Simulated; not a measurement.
Level of theory: DFT PBE, scalar-relativistic, plane waves, PAW. All cells share a 420 eV cutoff and Γ-centred k meshes spaced at most about 0.3 Å⁻¹ (about 0.25 or finer for metals, 2π included). No spin polarisation.

These are static total energies at zero pressure.

Question: Order these relaxed structures of Si4Br3 by energy, lowest first, with the energy over the lowest of them.
A. Space group P-3m1 (No. 164), trigonal, a = 3.948 Å, c = 29.695 Å. Si on its first site is surrounded by 1 Br at 2.25 Å and 3 Si at 2.39 Å; Si on its second site has 1 Br at 2.25 Å and 3 Si at 2.39 Å; around Si on its third site lie 1 Br at 2.25 Å and 3 Si at 2.40 Å; around Br on its first site lies 1 Si at 2.25 Å; 3 more sites not described.
B. Space group P-3m1 (No. 164), trigonal, a = 7.860 Å, c = 8.633 Å. Si on a site of symmetry m has 1 Br at 2.26 Å and 3 Si at 2.37–2.38 Å; around Si on a site of symmetry 3m lie 3 Si at 2.37 Å; Br has 1 Si at 2.26 Å.

Answer: A (0 meV/atom), B (199 meV/atom). Counting Br atoms around Si (those within 1.25 times the shortest such distance or 1.15 times the sum of covalent radii; a plus sign parts nearer from farther groups; the shortest distance is added where it is long for a bond; a slash parts the counts of unlike sites): A has Si 1/3 from 3.8 Å; B has Si 1/3+6 from 3.8 Å. A and B both hold Si–Si nets. Both come from invented guesses.

No dispersion correction is applied, so the spacing and binding between layers, chains or molecules are poorly described (P-3m1 at 28.6 Å³/atom, P-3m1 at 33.0 Å³/atom), and this can change margins and order among such cells. Cells relaxed within their symmetry can be saddle points. Some structure types and database cells were kept out of the candidates from the start, so a known form may be missing.
